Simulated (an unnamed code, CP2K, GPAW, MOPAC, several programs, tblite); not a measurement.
# What each method gives for Li₂HgSnTe₄ (stannite)

Li₂HgSnTe₄ in the stannite structure, relaxed with r2SCAN in the unnamed code, was computed with several methods. It is tetragonal, I-42m (No. 121); conventional cell a = 6.406 Å, c = 12.859 Å, 32.98 Å³ an atom. Around Li lie 4 Te at 2.74 Å; around Hg lie 4 Te at 2.87 Å; around Sn lie 4 Te at 2.77 Å; around Te lie 2 Li at 2.74 Å and 1 Sn at 2.77 Å and 1 Hg at 2.87 Å. All values are calculated for a non-magnetic cell, which may be hypothetical.

Space group I-42m (No. 121). a = 6.406 Å, b = 6.406 Å, c = 12.859 Å, α = 90.00°, β = 90.00°, γ = 90.00°
```
atom  site  symmetry       x       y       z
  Li    4d      -4..  0.0000  0.5000  0.2500
  Hg    2a      -42m  0.0000  0.0000  0.0000
  Sn    2b      -42m  0.5000  0.5000  0.0000
  Te    8i       ..m  0.7437  0.7437  0.1305
```

Gaps and times are for a single point on this cell; volume and bulk modulus come from each method's own relaxation or energy curve at fixed shape, which is too stiff where a cell has free coordinates or axes. Times are rough, from shared hosts (Arm Neoverse V2), and each method has its own mesh and cell size. A double dagger marks a value from a curve with shape and coordinates held. PM7 (MOPAC): levels, charges or heat of formation failed a check of plausibility, so no values are given. A star marks a curve whose lowest point is an end point. PM6 (MOPAC), PM7 (MOPAC), GFN1-xTB (tblite), GFN2-xTB (tblite) treat a cluster of cells at its zone centre, which samples few k points: where these miss a band edge, the gap comes out too large for that reason alone. Gaps from k meshes are read at a limited set of points (mesh, symmetry points, PBE's band edges), so each method's own least gap may be somewhat smaller. xTB and the PM methods were fitted mostly to molecules, and can miss a solid's gap by electronvolts. Minimal bases can be far off for gaps. GLLB-SC's gap includes the derivative discontinuity. d marks a direct gap, i an indirect one (no mark: not told apart), a dash a value that wasn't computed or didn't pass its checks.

```csv
method,kind,gap (eV),own volume (Å³/atom),bulk modulus (GPa),atoms computed,processor time
PM7 (MOPAC),semi-empirical,–,–,–,64,–
PM6 (MOPAC),semi-empirical,4.65,–,–,64,–
GFN1-xTB (tblite),tight binding,0.81,30.86‡,50‡,64,–
"light PBE (260 eV, its own mesh)",light plane-wave,0.54 d,–,–,8,6.8 s
GFN2-xTB (tblite),tight binding,0.52,32.60‡,36‡,64,–
PBE/SZV (CP2K),small basis,0.77 d,36.48*‡,–,8,–
PBE/DZVP (CP2K),small basis,0.58 d,34.32‡,30‡,8,–
PBE,semilocal,0.56 d,33.70,31‡,8,65 s
r2SCAN,semilocal,0.86 d,32.98,35‡,8,2.1 min
GLLB-SC (GPAW),model potential,1.17,–,–,8,–
```

Against r2SCAN (0.86 eV) the nearest gap at the points sampled is that of GFN1-xTB (tblite) (-0.05 eV) and the farthest that of PM6 (MOPAC) (+3.79 eV). r2SCAN is only a yardstick of convenience: semilocal gaps usually lie below measured ones, which GLLB-SC and hybrids aim to mend.

Volumes against r2SCAN's: PBE +2.2 %.

Spin-orbit coupling is left out; in compounds of Pb, Bi, Tl or Hg it can lower a gap by up to about 1 eV, split its edges or invert the bands.
